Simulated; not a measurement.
## Two states of VPbF6

```
V Pb F
1.0
     2.58155    4.47138    0.00000
    -2.58155    4.47138    0.00000
    -2.58155    1.49046    4.57631
V Pb F
1 1 6
Direct
  0.00000 0.00000 0.00000
  0.50000 0.00000 0.50000
  0.23900 0.85900 0.76000
  0.90200 0.47900 0.76000
  0.61900 0.14200 0.76000
  0.76100 0.14100 0.24000
  0.09800 0.52100 0.24000
  0.38100 0.85800 0.24000
```

Level: r2SCAN; 500 eV; 5×5×5 Γ-centred mesh; fermi-dirac occupations (width 0.012 eV); the program, fixed geometry.

State A: no moments (no spin polarisation). State B: V1 up (collinear spin).

Question: Compare the two self-consistent states.

Answer: State B is lower by 149.9 meV an atom at zero smearing; in free energy at this smearing B lies -148.9 meV an atom from A.

```json
{"state": "A", "free energy (meV/atom)": "148.9", "largest moment in a small sphere (μB)": "0.00", "net moment (μB/cell)": "0.00", "gap on mesh (eV)": "metal", "pressure (GPa)": "14.7", "largest force (eV/Å)": "3.40"}
{"state": "B", "free energy (meV/atom)": "0.0", "largest moment in a small sphere (μB)": "1.42", "net moment (μB/cell)": "1.12", "gap on mesh (eV)": "metal", "pressure (GPa)": "14.7", "largest force (eV/Å)": "2.49"}
```

Origin: a known structure type with other elements, at an estimated volume, so it need not be a known compound. Caveats: the Fermi level lies in a narrow band between gaps, which spin or distortion may split; semilocal functionals often miss the gap of such magnets; the k mesh is coarse if the cell is a metal; atoms or cell far from equilibrium; odd electron count without spin polarisation, so a magnetic state may lie lower; correlation that this level lacks may open a gap in such a compound.

Run times: of two timed runs behind this (inputs of 8 atoms), the shorter took 52 s of wall time and the longer 2.7 min, on one thread (processor not recorded). The program was a development build.
